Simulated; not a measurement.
Computed with an electronic-structure code, DFT PBE, scalar-relativistic, plane waves, PAW. The final run on the 12-atom cell used 420 eV, a Γ-centred 4×8×4 mesh, 0.02 eV smearing and no spin polarisation.

Formation energies are uncorrected and refer to the elements' standard structures at the same level. The references include crystalline Hg.

Question: Find a candidate monoclinic semiconductor with formula Cd₅HgS₆, with a gap near 0.7 eV, a formation energy near −0.47 eV/atom and a density near 5.67 g/cm³, in a cell of 12 atoms.

Answer: Cd₅HgS₆, space group P2 (No. 3). Cd on a site of symmetry 2 is surrounded by 2 S at 2.47 Å and 2 S at 2.83 Å; Cd on a site of symmetry 1 has 4 S at 2.56–2.68 Å; around Hg lie 2 S at 2.42 Å; around S on a site of symmetry 2 lie 4 Cd at 2.56–2.66 Å; 4 more sites not described.

```cif
data_structure
_symmetry_space_group_name_H-M 'P2'
_symmetry_Int_Tables_number 3
_cell_length_a 7.1334
_cell_length_b 4.0828
_cell_length_c 9.6090
_cell_angle_alpha 90.000
_cell_angle_beta 92.855
_cell_angle_gamma 90.000
_cell_volume 279.51
loop_
_atom_site_label
_atom_site_type_symbol
_atom_site_symmetry_multiplicity
_atom_site_Wyckoff_symbol
_atom_site_fract_x
_atom_site_fract_y
_atom_site_fract_z
_atom_site_occupancy
Cd1 Cd 1 b 0.00000 0.40578 0.50000 1
Cd2 Cd 2 e 0.28397 0.29026 0.16369 1
Cd3 Cd 2 e 0.78376 0.79204 0.16815 1
Hg1 Hg 1 d 0.50000 0.80342 0.50000 1
S1 S 1 a 0.00000 0.50954 0.00000 1
S2 S 1 c 0.50000 0.99532 0.00000 1
S3 S 2 e 0.25905 0.28570 0.67342 1
S4 S 2 e 0.76319 0.77496 0.66832 1
```

* Volume per atom: 23.29 Å³
* Density: 5.67 g/cm³
* Formation energy: −0.471 eV/atom
* Gap on the 4×8×4 mesh of the 12-atom cell: 0.71 eV

It was reached by relaxing an invented guess, and it needn't be the stable form of this composition. Other answers may fit too; this one was computed.

Spin–orbit coupling, which can matter for Hg, is left out. Kohn–Sham gaps at this level usually fall short of measured ones. The missing spin–orbit coupling can work the other way here. The reference form of S is held partly by dispersion forces, which this level lacks. A later test with randomly moved atoms came back to the same energy, though modes that don't fit the test's cell weren't probed.

Wall times with 12 atoms in the input, where recorded: PBE single point, 14 s; PBE cell relaxation (2 runs), 2.3 to 3.4 min each. They ran on 4 threads of Intel Xeon at 2.5 GHz (Skylake/Cascade Lake). Launch command: `dft run input.yaml --threads 4 --pin off --max-ram 8192MiB --backend cpu --events-out ev --progress --plain --runs-dir out`. The times give a sense of scale, and aren't a controlled comparison. The hosts were shared, and the program was a development build.
